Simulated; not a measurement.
Theory: DFT PBE, scalar-relativistic, plane waves, PAW. All cells share a 420 eV cutoff and Γ-centred k meshes spaced at most about 0.3 Å⁻¹ (about 0.25 or finer for metals, 2π included). No spin polarisation in the final relaxations.

All energies are static (0 K, no zero-point motion).

Compare these two cells of ZnS, each relaxed at this level.

A.

```cif
data_structure
_symmetry_space_group_name_H-M 'Cmmm'
_symmetry_Int_Tables_number 65
_cell_length_a 3.4036
_cell_length_b 8.9684
_cell_length_c 3.3873
_cell_angle_alpha 90.000
_cell_angle_beta 90.000
_cell_angle_gamma 90.000
_cell_volume 103.40
loop_
_atom_site_label
_atom_site_type_symbol
_atom_site_symmetry_multiplicity
_atom_site_Wyckoff_symbol
_atom_site_fract_x
_atom_site_fract_y
_atom_site_fract_z
_atom_site_occupancy
Zn1 Zn 2 c 0.50000 0.00000 0.50000 1
S1 S 2 a 0.00000 0.00000 0.00000 1
```

B.

```cif
data_structure
_symmetry_space_group_name_H-M 'P6_422'
_symmetry_Int_Tables_number 181
_cell_length_a 3.8035
_cell_length_b 3.8035
_cell_length_c 8.7334
_cell_angle_alpha 90.000
_cell_angle_beta 90.000
_cell_angle_gamma 120.000
_cell_volume 109.42
loop_
_atom_site_label
_atom_site_type_symbol
_atom_site_symmetry_multiplicity
_atom_site_Wyckoff_symbol
_atom_site_fract_x
_atom_site_fract_y
_atom_site_fract_z
_atom_site_occupancy
Zn1 Zn 3 c 0.00000 0.50000 0.33333 1
S1 S 3 d 0.50000 0.50000 0.16667 1
```

Task: Which form is favoured at zero pressure, and by what margin per atom?

Result: B is lower, by 0.37 eV/atom. A has space group Cmmm (No. 65), 25.8 Å³/atom and no gap on its mesh; B has space group P6_422 (No. 181), 18.2 Å³/atom and a gap of 1.42 eV. In A, Zn has 4 S at 2.40 Å; S is surrounded by 4 Zn at 2.40 Å. In B, around Zn lie 4 S at 2.39 Å; S has 4 Zn at 2.39 Å. Both come from invented guesses. The part of the Crystallography Open Database at hand lists ZnS in space groups No. 156, 160, 186, 216; no cell shown has one of them.

No dispersion correction is applied, so the spacing and binding between layers, chains or molecules are poorly described (Cmmm), and this can change margins and order among such cells. Kohn–Sham gaps at this level usually fall short of measured ones. With atoms moved at random, P6_422 came back. Other cells relaxed within their symmetry can be saddle points.

Of two of the runs behind this (PBE cell relaxation; inputs of 2 to 6 atoms), the shorter took 63 s of wall time and the longer 3.7 min, on one thread of Arm Neoverse V1 or Arm Neoverse V2. Launch command: `dft run input.yaml --threads 1 --pin off --max-ram 2560MiB --backend cpu --events-out ev --progress --plain --runs-dir out`. The hosts were shared, so the times are rough. The program was a development build.
